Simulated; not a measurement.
These are results of an electronic-structure code, DFT PBE, scalar-relativistic, plane waves, PAW, and for the lanthanide a 4f-in-core norm-conserving potential, not measurements. Settings: cutoff 690 eV, Γ-centred meshes spaced at most about 0.3 Å⁻¹, and about 0.25 Å⁻¹ or finer for metals (2π included), Gaussian smearing. No spin polarisation in the final relaxations.

These are static total energies at zero pressure. All come from trial cells, and lower structures may exist.

Question: Order these relaxed structures of TmHgCl by energy, lowest first, with the energy over the lowest of them.
A.

Space group P4/mmm (No. 123). a = 3.680 Å, b = 3.680 Å, c = 6.318 Å, α = 90.00°, β = 90.00°, γ = 90.00°
```json
{"atom": "Tm", "site": "1a", "symmetry": "4/mmm", "x": "0.0000", "y": "0.0000", "z": "0.0000"}
{"atom": "Hg", "site": "1d", "symmetry": "4/mmm", "x": "0.5000", "y": "0.5000", "z": "0.5000"}
{"atom": "Cl", "site": "1c", "symmetry": "4/mmm", "x": "0.5000", "y": "0.5000", "z": "0.0000"}
```

B.

Space group P-6m2 (No. 187). a = 5.053 Å, b = 5.053 Å, c = 3.358 Å, α = 90.00°, β = 90.00°, γ = 120.00°
```csv
atom,site,symmetry,x,y,z
Tm,1e,-6m2,0.6667,0.3333,0.0000
Hg,1b,-6m2,0.0000,0.0000,0.5000
Cl,1d,-6m2,0.3333,0.6667,0.5000
```

C.

Space group P4/mmm (No. 123). a = 3.792 Å, b = 3.792 Å, c = 6.073 Å, α = 90.00°, β = 90.00°, γ = 90.00°
| atom | site | symmetry | x | y | z |
| --- | --- | --- | --- | --- | --- |
| Tm | 1b | 4/mmm | 0.0000 | 0.0000 | 0.5000 |
| Hg | 1a | 4/mmm | 0.0000 | 0.0000 | 0.0000 |
| Cl | 1d | 4/mmm | 0.5000 | 0.5000 | 0.5000 |

D.

Space group P4/nmm:1 (No. 129). a = 4.160 Å, b = 4.160 Å, c = 8.196 Å, α = 90.00°, β = 90.00°, γ = 90.00°
```tsv
atom	site	symmetry	x	y	z
Tm	2c	4mm	0.0000	0.5000	0.7726
Hg	2c	4mm	0.0000	0.5000	0.3879
Cl	2a	-4m2	0.0000	0.0000	0.0000
```

Answer: D (0 meV/atom), C (286 meV/atom), B (522 meV/atom), A (555 meV/atom). Forms: D P4/nmm; C P4/mmm; B P-6m2; A P4/mmm. Counting Cl atoms around Hg and Tm (those within 1.25 times the shortest such distance or 1.15 times the sum of covalent radii, 1.27 where that leaves under three; the shortest distance is added where it exceeds 1.18 times the sum of covalent radii): D has Tm 4, Hg 4 from 3.8 Å; C has Tm 4, Hg 8 from 4.1 Å; B has Tm 6, Hg 3 from 2.9 Å; A has Tm 4, Hg 2 from 3.2 Å.

Spin–orbit coupling, which can matter for Hg, is left out. Cells relaxed within their symmetry can be saddle points. Some structure types and database cells were kept out of the candidates from the start, so a known form may be missing.

The lanthanide is trivalent by construction, without f bands, f moments or other valences.

Time and hardware: 4 of the runs behind this (PBE cell relaxation; inputs of 3 to 6 atoms) took 3.8 to 8.5 min of wall time each, on one thread of Intel Xeon at 2.5 GHz (Skylake/Cascade Lake). Launch command: `dft run input.yaml --threads 1 --pin off --max-ram 2560MiB --backend cpu --events-out ev --progress --plain --runs-dir out`. The hosts were shared, so the times are rough. The program was a development build.
